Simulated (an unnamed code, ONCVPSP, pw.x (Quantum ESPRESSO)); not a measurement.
# What a changed setting does to a pw.x run (fcc Ta)

Potential: optimised norm-conserving Vanderbilt (ONCV), ONCVPSP 4.0.1.1 (patched build), PBEsol; core [Kr] 4d10 4f14, reference 5s2 5p6 5d3 6s1; waves: 5s+6s: rc 2.05 bohr, ncon 3, nbas 6, qcut 7 1/bohr, 2 projectors; 5p: rc 1.45 bohr, ncon 4, nbas 7, qcut 6.7 1/bohr, 2 projectors, debl 3.9 Ha; 5d: rc 2.00 bohr, ncon 4, nbas 8, qcut 4.2 1/bohr, 2 projectors, debl 2 Ha; local part: polynomial inside 1.35 bohr (lpopt 1, dvloc0 4 Ha); core correction: Teter function, fcfact 6, rcfact 1.6.

The reference run (k-mesh 14³, cutoffs 150/600 Ry, Fermi–Dirac 0.01 Ry, mixing_beta 0.4, conv_thr 1e-9, no spin) gives -3.26 GPa at 18.281 Å³/atom, where all-electron LAPW gives -0.64 GPa. This run, with its own iteration cap, changes conv_thr to 1.0, a wrong or extreme entry chosen on purpose.

```
&control
  calculation='scf', prefix='x', pseudo_dir='./', outdir='./tmp', tstress=.true., disk_io='none'
/
&system
  ibrav=0, nat=1, ntyp=1, ecutwfc=150, ecutrho=600, nbnd=14,
  occupations='smearing', smearing='fd', degauss=0.01
/
&electrons
  conv_thr=1, mixing_beta=0.4, electron_maxstep=70
/
ATOMIC_SPECIES
Ta 1.0 Ta.UPF
CELL_PARAMETERS angstrom
  0.00000000 2.09085212 2.09085212
  2.09085212 0.00000000 2.09085212
  2.09085212 2.09085212 0.00000000
ATOMIC_POSITIONS crystal
Ta 0.0000 0.0000 0.0000
K_POINTS automatic
14 14 14 0 0 0
```

```bash
pw.x < Ta.scf.in > Ta.scf.out
```

How does the run end?

It converges in 1 iterations; the free energy moves by +2.77 eV/atom and the pressure by -341.28 GPa. The result is not a property of the crystal.

```
Message from routine setup:
     using ibrav=0 with symmetry is DISCOURAGED, use correct ibrav instead
     lattice parameter (alat)  =       5.5878  a.u.
     unit-cell volume          =     123.3663 (a.u.)^3
     number of electrons       =        13.00
     number of Kohn-Sham states=           14
     kinetic-energy cutoff     =     150.0000  Ry
     charge density cutoff     =     600.0000  Ry
     scf convergence threshold =      1.0E+00
     Exchange-correlation= PBESOL
     number of k points=   104  Fermi-Dirac smearing, width (Ry)=  0.0100
     iteration #  1     ecut=   150.00 Ry     beta= 0.40
     the Fermi energy is    19.7214 ev
!    total energy              =    -143.22014677 Ry
     estimated scf accuracy    <       0.66650361 Ry
     smearing contrib. (-TS)   =      -0.00474441 Ry
     The total energy is F=E-TS. E is the sum of the following terms:
     one-electron contribution =     -13.61290393 Ry
     hartree contribution      =      12.54631672 Ry
     xc contribution           =     -44.09583457 Ry
     ewald contribution        =     -98.05298059 Ry
     convergence has been achieved in   1 iterations
          total   stress  (Ry/bohr**3)                   (kbar)     P=    -3445.48
     Message from routine punch:
     Nothing written, as per user request (disk_io='none')
```

The run took about 9.9 s on one core of a shared host (Intel(R) Xeon(R) 6975P-C, 192 threads, 756 GiB, load 69).

The version of Quantum ESPRESSO was 7.5.
